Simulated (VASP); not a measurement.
# Be (Pm-3m) in VASP: further runs

The runs below take Be through relaxation of cell and atoms, atomic charges, with PBE, PBEsol, revPBE+D4.

Program: VASP 6.6.1. These are calculated values, not measurements. Logs are shortened: lines on timing, memory, paths and dates and some standing lists are left out, and cuts for length are marked.

### Step 1. The crystal as given

It takes space group Pm-3m (No. 221, cubic). Conventional cell: a = 2.174 Å, b = 2.174 Å, c = 2.174 Å, α = 90.00°, β = 90.00°, γ = 90.00°. Around Be (site symmetry m-3m) lie 6 Be at 2.17 Å.

The cell was built by a generator and needn't be a form met in nature.

### Step 2. Relaxation of cell and atoms, PBE

Contents of INCAR:

```
SYSTEM = Be
ALGO     = Normal         ! electronic algorithm
EDIFF    = 1E-7           ! SCF threshold, eV
EDIFFG   = -0.01          ! ionic threshold
ENCUT    = 600            ! plane-wave cutoff, eV
GGA      = PE             ! functional
IBRION   = 2              ! ionic algorithm
ISIF     = 3              ! what is computed and relaxed
ISMEAR   = 1              ! smearing method
LASPH    = .TRUE.         ! aspherical terms in the spheres
LCHARG   = .FALSE.        ! write CHGCAR
LREAL    = .FALSE.        ! projectors in reciprocal space
LWAVE    = .FALSE.        ! write WAVECAR
NELM     = 100            ! most SCF steps
NSW      = 40             ! ionic steps
PREC     = Accurate       ! precision mode
SIGMA    = 0.1            ! smearing width, eV
```

Contents of KPOINTS:

```
k-points
0
G
  12 12 12
  0 0 0
```

Contents of POSCAR:

```
Be
1.0
    2.1739600000      0.0000000000      0.0000000000
    0.0000000000      2.1739600000      0.0000000000
    0.0000000000      0.0000000000      2.1739600000
Be
1
Direct
    0.0000000000      0.0000000000      0.0000000000
```

Potentials or basis: VASP PAW PBE potentials, release 64 (Be).

Started as:

```
> cat potpaw_PBE.64/Be/POTCAR > POTCAR
> mpirun -np 1 vasp_std > vasp.out
```

OUTCAR:

```text
SYSTEM = Be
   EDIFF = 1E-7
   EDIFFG = -0.01
   ENCUT = 600
   GGA = PE
   IBRION = 2
   ISIF = 3
   ISMEAR = 1
   LASPH = .TRUE.
   LREAL = .FALSE.
   NELM = 100
   NSW = 40
   PREC = Accurate

 ion  position               nearest neighbor table
   1  0.000  0.000  0.000-

  LATTYP: Found a simple cubic cell.
 ALAT       =     2.1739600000

  Lattice vectors:

 A1 = (   2.1739600000,   0.0000000000,   0.0000000000)
 A2 = (   0.0000000000,   2.1739600000,   0.0000000000)
 A3 = (   0.0000000000,   0.0000000000,   2.1739600000)

Analysis of symmetry for initial positions (statically):
=====================================================================
 Subroutine PRICEL returns:
 Original cell was already a primitive cell.

 Routine SETGRP: Setting up the symmetry group for a
 simple cubic supercell.

 Subroutine GETGRP returns: Found 48 space group operations
 (whereof 48 operations were pure point group operations)
 out of a pool of 48 trial point group operations.

The static configuration has the point symmetry O_h .

Analysis of symmetry for dynamics (positions and initial velocities):
=====================================================================
 Subroutine PRICEL returns:
 Original cell was already a primitive cell.

 Routine SETGRP: Setting up the symmetry group for a
 simple cubic supercell.

 Subroutine GETGRP returns: Found 48 space group operations
 (whereof 48 operations were pure point group operations)
 out of a pool of 48 trial point group operations.

The dynamic configuration has the point symmetry O_h .

 Subroutine INISYM returns: Found 48 space group operations
 (whereof 48 operations are pure point group operations),
 and found     1 'primitive' translations

----------------------------------------------------------------------------------------

                                     Primitive cell

  volume of cell :      10.2744

  direct lattice vectors                    reciprocal lattice vectors
     2.173960000  0.000000000  0.000000000     0.459990064  0.000000000  0.000000000
     0.000000000  2.173960000  0.000000000     0.000000000  0.459990064  0.000000000
     0.000000000  0.000000000  2.173960000     0.000000000  0.000000000  0.459990064

  length of vectors
     2.173960000  2.173960000  2.173960000     0.459990064  0.459990064  0.459990064

  position of ions in fractional coordinates (direct lattice)
     0.000000000  0.000000000  0.000000000

  ion indices of the primitive-cell ions
   primitive index   ion index
                 1           1

----------------------------------------------------------------------------------------

 KPOINTS: k-points

Automatic generation of k-mesh.
 Grid dimensions read from file:
 generate k-points for:   12   12   12

 Generating k-lattice:

  Cartesian coordinates                     Fractional coordinates (reciprocal lattice)
     0.038332505  0.000000000  0.000000000     0.083333333  0.000000000  0.000000000
     0.000000000  0.038332505  0.000000000     0.000000000  0.083333333  0.000000000
     0.000000000  0.000000000  0.038332505     0.000000000  0.000000000  0.083333333

  Length of vectors
     0.038332505  0.038332505  0.038332505

  Shift w.r.t. Gamma in fractional coordinates (k-lattice)
     0.000000000  0.000000000  0.000000000

 Subroutine IBZKPT returns following result:
 ===========================================

 Found     84 irreducible k-points:

 Following reciprocal coordinates:
            Coordinates               Weight
  0.000000  0.000000  0.000000      1.000000
  0.083333  0.000000  0.000000      6.000000
  0.166667  0.000000  0.000000      6.000000
  0.250000  0.000000  0.000000      6.000000
  0.333333  0.000000  0.000000      6.000000
  0.416667  0.000000  0.000000      6.000000
[... 16 lines left out ...]
  0.333333  0.333333  0.000000     12.000000
  0.416667  0.333333  0.000000     24.000000
 [... further k-points ...]
   k-points           NKPTS =     84   k-points in BZ     NKDIM =     84   number of bands    NBANDS=      5
   number of dos      NEDOS =    301   number of ions     NIONS =      1
   total plane-waves  NPLWV =   5832
   dimension x,y,z NGX =    18 NGY =   18 NGZ =   18
   dimension x,y,z NGXF=    36 NGYF=   36 NGZF=   36
   ions per type =               1
   NGX,Y,Z   is equivalent  to a cutoff of  13.76, 13.76, 13.76 a.u.
   NGXF,Y,Z  is equivalent  to a cutoff of  27.53, 27.53, 27.53 a.u.
 SYSTEM =  Be
   PREC   = accura    normal or accurate (medium, high low for compatibility)
   ISTART =      0    job   : 0-new  1-cont  2-samecut
   ICHARG =      2    charge: 1-file 2-atom 10-const
   ISPIN  =      1    spin polarized calculation?
   LNONCOLLINEAR =      F non collinear calculations
   LSORBIT =      F    spin-orbit coupling
   LASPH  =      T    aspherical Exc in radial PAW
   ENCUT  =  600.0 eV  44.10 Ry    6.64 a.u.   4.34  4.34  4.34*2*pi/ulx,y,z
   NELM   =    100;   NELMIN=  2; NELMDL= -5     # of ELM steps
[... 46 lines left out ...]
  ext. energy  EPLUGINS =         0.00000000
  ---------------------------------------------------
  free energy    TOTEN  =        -2.75208109 eV

  energy without entropy =       -2.75186094  energy(sigma->0) =       -2.75200771

------------------------ aborting loop because EDIFF is reached ----------------------------------------

  FORCE on cell =-STRESS in cart. coord.  units (eV):
  Direction    XX          YY          ZZ          XY          YZ          ZX
  --------------------------------------------------------------------------------------
  -------------------------------------------------------------------------------------
  Total        0.0387474      0.0387474      0.0387474     -0.0000000     -0.0000000     -0.0000000
  in kB        6.0422449      6.0422449      6.0422449     -0.0000000     -0.0000000     -0.0000000
  external PRESSURE =       6.0422449 kB  Pullay stress =       0.0000000 kB

 VOLUME and BASIS-vectors are now :
 -----------------------------------------------------------------------------
  energy-cutoff  :      600.00
  volume of cell :       10.27
      direct lattice vectors                 reciprocal lattice vectors
     2.173960000  0.000000000  0.000000000     0.459990064  0.000000000  0.000000000
     0.000000000  2.173960000  0.000000000     0.000000000  0.459990064  0.000000000
     0.000000000  0.000000000  2.173960000     0.000000000  0.000000000  0.459990064
[... 36 lines left out ...]
 POSITION                                       TOTAL-FORCE (eV/Angst)
 -----------------------------------------------------------------------------------
      0.00000      0.00000      0.00000         0.000000      0.000000      0.000000
 -----------------------------------------------------------------------------------
    total drift:                               -0.000000     -0.000000     -0.000000

  FREE ENERGIE OF THE ION-ELECTRON SYSTEM (eV)
  ---------------------------------------------------
  free  energy   TOTEN  =        -2.7522223071 eV

  energy  without entropy=       -2.7520430805  energy(sigma->0) =       -2.75216256

--------------------------------------- Ionic step        3  -------------------------------------------

 number of electron       2.0000000 magnetization

 Free energy of the ion-electron system (eV)
  ---------------------------------------------------
  ext. energy  EPLUGINS =         0.00000000
  ---------------------------------------------------
  free energy    TOTEN  =        -2.75223711 eV

  energy without entropy =       -2.75207847  energy(sigma->0) =       -2.75218423

 E-fermi :   4.7712     XC(G=0):  -9.7300

 val. band max:        4.7068868018   @ k =   0.4167   0.1667   0.0000
 cond. band min:       4.8073925665   @ k =   0.4167   0.3333   0.3333
 fundamental gap:      0.1005057647
 Fermi energy:         4.7712430219

 k-point     1 :       0.0000    0.0000    0.0000
  band No.  band energies     occupation
      1      -4.9162      2.00000
      2      18.1522      0.00000
      3      18.1522      0.00000
      4      18.1522      0.00000
      5      23.8044      0.00000

 k-point     2 :       0.0833    0.0000    0.0000
  band No.  band energies     occupation
      1      -4.7449      2.00000
      2      16.0658      0.00000
      3      18.3217      0.00000
      4      18.3217      0.00000
      5      24.0141      0.00000

 k-point     3 :       0.1667    0.0000    0.0000
  band No.  band energies     occupation
      1      -4.2327      2.00000
      2      12.7432      0.00000
      3      18.8172      0.00000
      4      18.8172      0.00000
      5      24.6397      0.00000
[... 153 lines left out ...]
 k-point    23 :       0.3333    0.3333    0.0000
  band No.  band energies     occupation
      1       0.5521      2.00000
      2       7.0877      0.00000
      3      12.5435      0.00000
      4      19.3179      0.00000
      5      22.7238      0.00000

 k-point    24 :       0.4167    0.3333    0.0000
  band No.  band energies     occupation
      1       2.0061      2.00000
      2       5.7790     -0.00000
      3      12.8713      0.00000
      4      16.7822      0.00000
      5      23.4808      0.00000

 [... further k-points ...]
[... 5 lines left out ...]
  --------------------------------------------------------------------------------------
  -------------------------------------------------------------------------------------
  Total       -0.0013463     -0.0013463     -0.0013463      0.0000000     -0.0000000      0.0000000
  in kB       -0.2081753     -0.2081753     -0.2081753      0.0000000     -0.0000000      0.0000000
  external PRESSURE =      -0.2081753 kB  Pullay stress =       0.0000000 kB

 VOLUME and BASIS-vectors are now :
 -----------------------------------------------------------------------------
  energy-cutoff  :      600.00
  volume of cell :       10.36
      direct lattice vectors                 reciprocal lattice vectors
     2.180105366 -0.000000000 -0.000000000     0.458693426  0.000000000  0.000000000
    -0.000000000  2.180105366 -0.000000000     0.000000000  0.458693426  0.000000000
    -0.000000000 -0.000000000  2.180105366     0.000000000  0.000000000  0.458693426

 POSITION                                       TOTAL-FORCE (eV/Angst)
 -----------------------------------------------------------------------------------
      0.00000      0.00000      0.00000         0.000000      0.000000      0.000000
 -----------------------------------------------------------------------------------
    total drift:                               -0.000000     -0.000000     -0.000000

  FREE ENERGIE OF THE ION-ELECTRON SYSTEM (eV)
  ---------------------------------------------------
  free  energy   TOTEN  =        -2.7522371092 eV

  energy  without entropy=       -2.7520784712  energy(sigma->0) =       -2.75218423

 reached required accuracy - stopping structural energy minimisation
```

Run time: 6.6 s. Hardware: 1 thread of Intel Xeon Platinum 8259CL at 2.50GHz (Skylake/Cascade Lake), shared host; peak memory 0.11 GiB.

What came out:

```yaml
Free_energy: -2.7522 eV
Relaxed_volume: 10.36 Å³/atom
Relaxed_cell: a = 2.180 Å, b = 2.180 Å, c = 2.180 Å, α = 90.00°, β = 90.00°, γ = 90.00°
Space_group_after_relaxing_to_0.05_Å: Pm-3m (No. 221)
Energy_gained_by_relaxing: 0.2 meV/atom
Ionic_steps: 3
Pressure_after_relaxing: 0.0 GPa
Band_gap_on_the_k_mesh: none (metal or under the smearing width)
```

The path:
```
step  energy change (eV)  largest force (eV/Å)  pressure (GPa)  volume (Å³)
   1              0.0000                0.0000            0.60        10.27
   2             -0.0001                0.0000            0.19        10.33
   3             -0.0002                0.0000           -0.02        10.36
```

Final structure:
```
Be
1.0
     2.18011    0.00000    0.00000
     0.00000    2.18011    0.00000
     0.00000    0.00000    2.18011
Be
1
Direct
  0.00000 0.00000 0.00000
```

Levels at points of the mesh, in eV from the Fermi level:
| k point | band 1 | band 2 | band 3 | band 4 |
| --- | --- | --- | --- | --- |
| (0.00, 0.00, 0.00) | -9.69 | 13.38 | 13.38 | 13.38 |
| (0.50, 0.00, 0.00) | -4.66 | -1.85 | 17.00 | 17.00 |
| (0.50, 0.50, 0.00) | 0.63 | 0.63 | 6.59 | 7.00 |
| (0.50, 0.50, 0.50) | 5.27 | 5.27 | 5.27 | 13.10 |

### Step 3. Relaxation of cell and atoms, PBEsol

Contents of INCAR:

```
PREC     = Accurate       # precision mode
ENCUT    = 600            # plane-wave cutoff, eV
EDIFF    = 1E-6           # SCF threshold, eV
ISMEAR   = 1              # smearing method
SIGMA    = 0.1            # smearing width, eV
LREAL    = F              # projectors in reciprocal space
LASPH    = T              # aspherical terms in the spheres
NELM     = 60             # most SCF steps
ALGO     = Fast           # electronic algorithm
ISIF     = 3              # what is computed and relaxed
LWAVE    = F              # write WAVECAR
LCHARG   = F              # write CHGCAR
GGA      = PS             # functional
IBRION   = 2              # ionic algorithm
NSW      = 60             # ionic steps
EDIFFG   = -0.005         # ionic threshold
```

Contents of KPOINTS:

```
Automatic mesh
0
Gamma
  12 12 12
```

POSCAR is that of step 2.

Potentials or basis: VASP PAW PBE potentials, release 64 (Be).

Started as:

```
> cat potpaw_PBE.64/Be/POTCAR > POTCAR
> mpirun -np 1 vasp_std > vasp.out
```

It took 4.1 s on 1 thread of Intel Xeon Platinum 8259CL at 2.50GHz (Skylake/Cascade Lake), shared host; peak memory 0.11 GiB.

Results (log left out):

```yaml
Free_energy: -2.9660 eV
Pressure_after_relaxing: 0.0 GPa
Band_gap_on_the_k_mesh: none (metal or under the smearing width)
```

Final structure:
```yaml
crystal:
  lattice:
    - [2.17396, 0.00000, 0.00000]
    - [0.00000, 2.17396, 0.00000]
    - [0.00000, 0.00000, 2.17396]
  atoms:
    - { symbol: Be, position: [0.00000, 0.00000, 0.00000] }
```

Levels at points of the mesh, in eV from the Fermi level:
```tsv
k point	band 1	band 2	band 3	band 4	band 5
(0.00, 0.00, 0.00)	-9.73	13.47	13.47	13.47	19.13
(0.50, 0.00, 0.00)	-4.72	-1.82	17.14	17.14	24.61
(0.50, 0.50, 0.00)	0.62	0.62	6.56	7.12	20.16
(0.50, 0.50, 0.50)	5.31	5.31	5.31	13.14	13.14
```

Caveat: the relaxation stopped at its first step, so nothing moved; the PAW data sets were made with another functional, which shifts forces and pressure a little.

### Step 4. Atomic charges, revPBE+D4, collinear spin, ferromagnetic start

Contents of INCAR:

```
PREC = Accurate
ENCUT = 520
EDIFF = 1E-6
ISMEAR = -5
SIGMA = 0.05
LREAL = False
LASPH = True
NELM = 80
ALGO = Normal
ISIF = 2
LWAVE = False
LCHARG = False
ISPIN = 2
MAGMOM = 0.5
LORBIT = 11
NUPDOWN = 4
GGA = RE
IVDW = 13
```

Contents of Be.cif:

```cif
data_Be
_cell_length_a 2.17396000
_cell_length_b 2.17396000
_cell_length_c 2.17396000
_cell_angle_alpha 90.00000000
_cell_angle_beta 90.00000000
_cell_angle_gamma 90.00000000
_space_group_name_H-M_alt 'Pm-3m'
_space_group_name_Hall '-P 4 2 3'
_space_group_IT_number 221
loop_
_space_group_symop_operation_xyz
'x,y,z'
'-x,-y,-z'
'-y,x,z'
'y,-x,-z'
'-x,-y,z'
'x,y,-z'
'y,-x,z'
'-y,x,-z'
'x,-y,-z'
'-x,y,z'
'-y,-x,-z'
'y,x,z'
'-x,y,-z'
'x,-y,z'
'y,x,-z'
'-y,-x,z'
'z,x,y'
'-z,-x,-y'
'z,-y,x'
'-z,y,-x'
'z,-x,-y'
'-z,x,y'
'z,y,-x'
'-z,-y,x'
'-z,x,-y'
'z,-x,y'
'-z,-y,-x'
'z,y,x'
'-z,-x,y'
'z,x,-y'
'-z,y,x'
'z,-y,-x'
'y,z,x'
'-y,-z,-x'
'x,z,-y'
'-x,-z,y'
'-y,z,-x'
'y,-z,x'
'-x,z,y'
'x,-z,-y'
'-y,-z,x'
'y,z,-x'
'-x,-z,-y'
'x,z,y'
'y,-z,-x'
'-y,z,x'
'x,-z,y'
'-x,z,-y'
loop_
_atom_site_label
_atom_site_type_symbol
_atom_site_symmetry_multiplicity
_atom_site_Wyckoff_symbol
_atom_site_fract_x
_atom_site_fract_y
_atom_site_fract_z
_atom_site_occupancy
Be1 Be 1 a 0.0000000000 0.0000000000 0.0000000000 1
```

Contents of KPOINTS:

```
regular mesh
0
Gamma
  12 12 12
```

Contents of POSCAR:

```
Be
 1.0000000000000000
     2.1739600000000001    0.0000000000000000    0.0000000000000000
     0.0000000000000000    2.1739600000000001    0.0000000000000000
     0.0000000000000000    0.0000000000000000    2.1739600000000001
 Be 
   1
Cartesian
  0.0000000000000000  0.0000000000000000  0.0000000000000000
```

Potentials or basis: VASP PAW PBE potentials, release 64 (Be_sv).

Started as:

```
> ase convert -i cif -o vasp Be.cif POSCAR
> cat potpaw_PBE.64/Be_sv/POTCAR > POTCAR
> mpirun -np 1 vasp_std > vasp.out
```

Wall time 10 s (1 thread of Intel Xeon Platinum 8259CL at 2.50GHz (Skylake/Cascade Lake), shared host); peak memory 0.11 GiB.

Results (log left out):

| Item | Value |
| --- | --- |
| Free energy | 117.9626 eV |
| Pressure | 93.8 GPa |
| Net moment | 4.00 μB per cell |
| Site moments | Be +2.72 μB |
| Valence electrons inside the program's atomic spheres | Be 2.72 |
| Dispersion energy per atom | -0.182 eV |

Caveat: the moment is held away from its start; the pressure on the cell as given is tens of GPa; the PAW data sets were made with another functional, which shifts forces and pressure a little; the total moment is fixed, so each spin has its own Fermi level.

### Step 5. For comparison

An earlier run on the cell as given: functional PBE; potentials or basis VASP PAW PBE potentials, release 64 (Be); cutoff 520 eV; k mesh 12 × 12 × 12; occupations fermi-dirac, width 0.05 eV; no spin polarisation.

* Pressure: 0.5 GPa
* Band gap on the k mesh: none (metal or under the smearing width)

### Step 6. Overview

| task | level | potentials or basis | spin | fixed moment (μB) | cell | cutoff (eV) | smearing | gap on the mesh (eV) | pressure (GPa) |
| --- | --- | --- | --- | --- | --- | --- | --- | --- | --- |
| relaxation of cell and atoms | PBE | VASP PAW PBE potentials, release 64 (Be) | off | - | relaxed | 600 | methfessel-paxton 0.1 eV | none | 0.0 |
| relaxation of cell and atoms | PBEsol | VASP PAW PBE potentials, release 64 (Be) | off | - | relaxed | 600 | methfessel-paxton 0.1 eV | none | 0.0 |
| atomic charges | revPBE+D4 | VASP PAW PBE potentials, release 64 (Be_sv) | collinear, ferromagnetic start | 4 | as given | 520 | tetrahedron | - | 93.8 |
| single point | PBE | VASP PAW PBE potentials, release 64 (Be) | off | - | as given | 520 | fermi-dirac 0.05 eV | none | 0.5 |

Alike in all rows: k mesh 12 × 12 × 12.

Caveats: the PAW data sets were made with another functional, which shifts forces and pressure a little (some runs); the relaxation stopped at its first step, so nothing moved (some runs); the moment is held away from its start (some runs); the pressure on the cell as given is tens of GPa (some runs); the total moment is fixed, so each spin has its own Fermi level (some runs).

Total energies depend on the potentials used, so only differences within one code and one set of settings carry meaning.
